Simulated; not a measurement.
## CsCl-type EuCd

Computed with an electronic-structure code (plane waves, PAW, 420 eV cutoff): PBE, scalar-relativistic, collinear spin, Γ-centred 10×10×10 mesh, 0.05 eV Gaussian smearing. The datasets are the program's generated set soft_2.

```yaml
crystal:
  lattice:
    - [3.93407, 0.00000, 0.00000]
    - [0.00000, 3.93407, 0.00000]
    - [0.00000, 0.00000, 3.93407]
  atoms:
    - { symbol: Eu, position: [0.00000, 0.00000, 0.00000] }
    - { symbol: Cd, position: [0.50000, 0.50000, 0.50000] }
```

The structure was built from a prototype; whether the compound forms in it isn't claimed.

The geometry is fixed. Moments are started on Eu in several ways. q is the propagation vector of an order in a doubled cell, in units of this cell's reciprocal vectors; doubled cells take an equivalent mesh or are counted from a ferromagnetic run in the same cell, unless said otherwise. Energies count from the first row, the state in which the cell was relaxed.

The starts:
- ferromagnetic
- no spin polarisation
- antiparallel, q = (0, 0, 1/2)
- antiparallel, q = (0, 1/2, 1/2)
- antiparallel, q = (1/2, 1/2, 1/2)

Question: Which start ends lowest?

Answer: Lowest: antiparallel, q = (0, 1/2, 1/2).

```tsv
start	largest typed moment (μB)	ΔE (meV/atom)	gap on the mesh (eV)	P (GPa)	final spin moments (μB)
ferromagnetic	7.50*	0.0	metal	0.0	Eu 6.83
no spin polarisation	0.00	3606.0	metal	-2.9	none
antiparallel, q = (0, 0, 1/2)	7.00	-3.7	metal	0.0	Eu 6.85, -6.85
antiparallel, q = (0, 1/2, 1/2)	7.00	-14.3	metal	-0.1	Eu 6.89, -6.89
antiparallel, q = (1/2, 1/2, 1/2)	7.00	1.0	metal	0.0	Eu 6.83, -6.83
```

A star marks runs that didn't start from the typed moments alone: the program put its own moment for the open shell in their place.

The program noted a lower state or an instability beside: antiparallel, q = (1/2, 1/2, 1/2). The lower rows of the table may be what it saw.

The program marks the state without spin polarisation as possibly unstable.

The row without spin polarisation prices the pairing of the open shell's electrons, not a magnetic ordering energy.

Only orders that fit these small cells were tried, so the real crystal's order may be another.

Without a U the 4f levels of Eu lie too near the Fermi level, so their share of the states there, and what hangs on it, is overstated. Spin–orbit coupling, which matters for such heavy elements, is left out. Site moments are of spin, integrated over atomic spheres.

The open shells may stand above their lowest state.

Cost: 7 of the runs behind this (inputs of 2 to 4 atoms) needed 9.2 s to 4.4 min of wall time each (median 12 s), on 2 threads of Arm Neoverse V2. Launch command: `dft run input.yaml --threads 2 --pin off --max-ram 2662MiB --backend cpu --events-out ev --progress --plain --runs-dir out`. The hosts were shared, so the times are rough. The program was a development build.
